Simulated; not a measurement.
Theory: DFT PBE, scalar-relativistic, plane waves, PAW. Cutoff 420 eV, Γ-centred meshes of about 0.25 Å⁻¹ or finer for metals and 0.3 Å⁻¹ for insulators (2π included), Gaussian smearing. No spin polarisation.

These are static total energies at zero pressure.

Compare these two cells of BaHgI₄, each relaxed at this level.

A.

```xyz
6
Lattice="4.7183 0.0000 0.0000 -2.3592 4.0862 0.0000 0.0000 0.0000 15.5506" Properties=species:S:1:pos:R:3 pbc="T T T"
Ba    0.0000    0.0000    7.7753
Hg    0.0000    0.0000    0.0000
I     2.3592    1.3621   13.9605
I     2.3592    1.3621    5.7239
I     0.0000    2.7241    9.8267
I     0.0000    2.7241    1.5901
```

B.

```xyz
6
Lattice="0.0000 4.8965 6.1962 4.8682 0.0000 6.1962 4.8682 4.8965 0.0000" Properties=species:S:1:pos:R:3 pbc="T T T"
Ba    0.0000    0.0000    0.0000
Hg    4.8682    4.8965    6.1962
I     4.8682    4.8965    8.8986
I     4.8682    4.8965    3.4937
I     2.4341    2.4482    6.1962
I     2.4341    2.4482    0.0000
```

Problem. Which would you expect to be lower, and how large is the difference?

Solution. A is lower, by 30 meV/atom. A has space group P-3m1 (No. 164), 50.0 Å³/atom and a gap of 1.35 eV on its mesh; B has space group Fmmm (No. 69), 49.2 Å³/atom and a gap of 1.23 eV. Counting I atoms around Ba and Hg (those within 1.25 times the shortest such distance or 1.15 times the sum of covalent radii), A has Ba 6, Hg 6 and B has Ba 6, Hg 2. Both come from trial cells of a structure search, whose lowest cell (P1, 55.5 Å³/atom) lies 61 meV/atom below the lower of the two.

Weakly bound directions are ill-defined at this level, which has no dispersion term (P-3m1), and this can change margins and order among such cells. These runs have no spin–orbit coupling, which can matter for Hg and I. Kohn–Sham gaps at this level usually fall short of measured ones. The missing spin–orbit coupling can work the other way here. Cells relaxed within their symmetry can be saddle points. Some structure types and database cells were kept out of the candidates from the start, so a known form may be missing.

Run times: 3 of the runs behind this (PBE cell relaxation; inputs of 6 atoms) needed 64 s to 5.4 min of wall time each, on 1 to 4 threads of Arm Neoverse V1. Launch command of the longest: `dft run input.yaml --threads 4 --pin off --max-ram 10240MiB --backend cpu --events-out ev --progress --plain --runs-dir out`. The hosts were shared, so the times are rough. The program was a development build.
